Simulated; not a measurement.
Relaxing Al3Te

Method: DFT PBE, scalar-relativistic, plane waves, PAW. Cutoff 420 eV, Γ-centred k mesh, Gaussian smearing, no spin polarisation in the final step.

The start puts Al3Te on the Cu3Au (L1_2) structure type (Pm-3m, No. 221), with Te in place of Au, Al in place of Cu, at a guessed volume.

```
Al Te
1.0
     4.24014    0.00000    0.00000
     0.00000    4.24014    0.00000
     0.00000    0.00000    4.24014
Al Te
3 1
Direct
  0.00000 0.50000 0.50000
  0.50000 0.00000 0.50000
  0.50000 0.50000 0.00000
  0.00000 0.00000 0.00000
```

Steps on the 4×4×4 mesh (4 atoms). 5 of 5 steps are shown, and the free energy counts from the last. Trial steps that were taken back and renewals of the plane-wave basis can be among the rows.

| step | ΔF (meV/atom) | V (Å³/atom) | P (GPa) |
| --- | --- | --- | --- |
| 1 | 31.4 | 19.06 | 6.10 |
| 2 | 7.5 | 21.84 | -2.07 |
| 3 | 0.9 | 21.06 | -0.49 |
| 4 | 0.5 | 20.83 | 0.07 |
| 5 | 0.0 | 20.83 | 0.10 |

A final relaxation ran on a 10×10×10 mesh. The relaxed crystal, Pm-3m (No. 221):

```
Al Te
1.0
     4.39455    0.00000    0.00000
     0.00000    4.39455    0.00000
     0.00000    0.00000    4.39455
Al Te
3 1
Cartesian
  0.0000 2.1973 2.1973
  2.1973 0.0000 2.1973
  2.1973 2.1973 0.0000
  0.0000 0.0000 0.0000
```

```yaml
Volume_per_atom: 21.22 Å³
Density: 4.08 g/cm³
Energy_over_the_elements: 0.25 eV/atom
Gap_on_the_10×10×10_mesh: 0 eV (a metal)
```

Formation energies are uncorrected and refer to the elements' standard structures at the same level.

The final run used a 10×10×10 mesh on its 4-atom cell and 0.10 eV smearing. The k mesh leaves about 4 meV/atom of noise in metals. Spin–orbit coupling is left out.

Symmetry constrained the relaxation, so the result can be a saddle point.

Run times: 5 timed runs behind this took 1.3 to 17 s of wall time each (median 5.8 s), on one thread (processor not recorded). Among them: PBE single point, 1.3 s; PBE cell relaxation (2 runs), 5.8 to 17 s each. Each time covers all that its run computed. The program was a development build.
